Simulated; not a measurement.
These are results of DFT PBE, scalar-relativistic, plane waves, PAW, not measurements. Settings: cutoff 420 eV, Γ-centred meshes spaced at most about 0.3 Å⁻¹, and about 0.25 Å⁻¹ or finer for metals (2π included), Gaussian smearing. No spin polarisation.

Each guess is relaxed in cell and atoms at zero pressure, on a coarse mesh first where it starts far from rest and then on a converged one. The steps can't lower the symmetry of the start, but it can rise. Energies are static (0 K, no zero-point motion).

Two unrelaxed guesses for LiTa4O:

A.

```yaml
crystal:
  lattice:
    - [3.42642, 0.00000, 0.00000]
    - [-1.71321, 2.96736, 0.00000]
    - [0.00000, 0.00000, 7.12284]
  atoms:
    - { symbol: Li, position: [0.00000, 0.00000, 0.50000] }
    - { symbol: Ta, position: [0.33333, 0.66667, 0.74327] }
    - { symbol: Ta, position: [0.33333, 0.66667, 0.25673] }
    - { symbol: Ta, position: [0.66667, 0.33333, 0.74327] }
    - { symbol: Ta, position: [0.66667, 0.33333, 0.25673] }
    - { symbol: O, position: [0.00000, 0.00000, 0.00000] }
```

B.

```yaml
crystal:
  lattice:
    - [2.85835, 0.00000, 0.00000]
    - [-1.42918, 2.47540, 0.00000]
    - [0.00000, 0.00000, 11.32822]
  atoms:
    - { symbol: Li, position: [0.00000, 0.00000, 0.50000] }
    - { symbol: Ta, position: [0.66667, 0.33333, 0.62764] }
    - { symbol: Ta, position: [0.00000, 0.00000, 0.87715] }
    - { symbol: Ta, position: [0.00000, 0.00000, 0.12285] }
    - { symbol: Ta, position: [0.66667, 0.33333, 0.37236] }
    - { symbol: O, position: [0.66667, 0.33333, 0.00000] }
```

**Question.** Where do they end, and which end is lower?

**Answer.** B ends lower, by 1.14 eV/atom. A: P6/mmm at 12.1 Å³/atom → P6/mmm at 17.0 Å³/atom; B: P-6m2 at 13.4 Å³/atom → P-6m2 at 16.1 Å³/atom. The shortest distance is 2.64 Å (Ta–Ta) in the end of A and 2.29 Å (Ta–O) in the end of B. End of A. Conventional cell: a = 4.688 Å, c = 5.373 Å. Li has 2 O at 2.69 Å and 12 Ta at 3.01 Å; Ta is surrounded by 5 Ta at 2.64–2.73 Å, 3 Li at 3.01 Å and 3 O at 3.03 Å; O has 2 Li at 2.69 Å and 12 Ta at 3.03 Å. End of B. Conventional cell: a = 2.887 Å, c = 13.408 Å. Around Li lie 6 Li at 2.89 Å and 6 Ta at 3.10 Å; Ta on its first site has 9 Ta at 2.89–3.03 Å and 3 Li at 3.10 Å; O is surrounded by 6 Ta at 2.29 Å and 6 O at 2.89 Å; 1 more site not described.

Ends held by symmetry can be saddle points. Spin–orbit coupling, which can matter for Ta, is left out. A magnetic state wasn't ruled out in cells without spin, among them P-6m2, P6/mmm.
